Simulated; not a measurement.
## TaAs2: reading a single point

```
CELL_PARAMETERS angstrom
0.00000 5.31558 0.00000
6.55557 -2.65779 0.00000
2.83844 0.00000 -6.05941
ATOMIC_POSITIONS crystal
Ta 0.81800 0.63600 0.63100
Ta 0.18200 0.36400 0.36900
As 0.14500 0.29000 0.89500
As 0.85500 0.71000 0.10500
As 0.52400 0.04800 0.74300
As 0.47600 0.95200 0.25700
```

Single point with r2SCAN, no spin polarisation. Cutoff 500 eV, PAW datasets, 5×5×4 Γ-centred k mesh, tetrahedron filling.

- Charges: Bader charges in e: Ta +0.81, As -0.52 to -0.30. In the mean Ta gives up most and As takes most.
- Forces: The largest is on As3 (and as large on other atoms): 1.36 eV/Å, components (0.83, 0.00, 1.08). It makes 55° with the line to a nearest neighbour, Ta2 at 3.34 Å.
- Stress: The pressure is -19.9 GPa (compression positive), so with the atoms held at these fractions the cell would first shrink; the forces are large, so a full relaxation may end otherwise. The principal stresses -22.7, -19.1, -17.8 GPa differ, so its shape would change too.
- Formation energy: 2.39 eV an atom against the elements' usual phases (free molecules for gases, crystals otherwise, with no correction for O₂ or N₂), so at this geometry it isn't bound against them. Relaxing would lower it.
- At the Fermi level: It is a metal, with about 8.6 states/eV a cell as the mean within 0.25 eV of the Fermi level, mostly Ta d (64 %) and As p (30 %).

Origin: a known structure type with other elements, at an estimated volume, so it need not be a known compound. Caveats: empty levels are not fully converged; many states at the Fermi level without spin polarisation, so a magnetic state may lie lower; forces and stress under tetrahedra may miss the slope of the energy; atoms or cell far from equilibrium.

The run behind this (6 atoms in its input) took 2.1 min (wall time) on one thread (processor not recorded). The program was a development build.
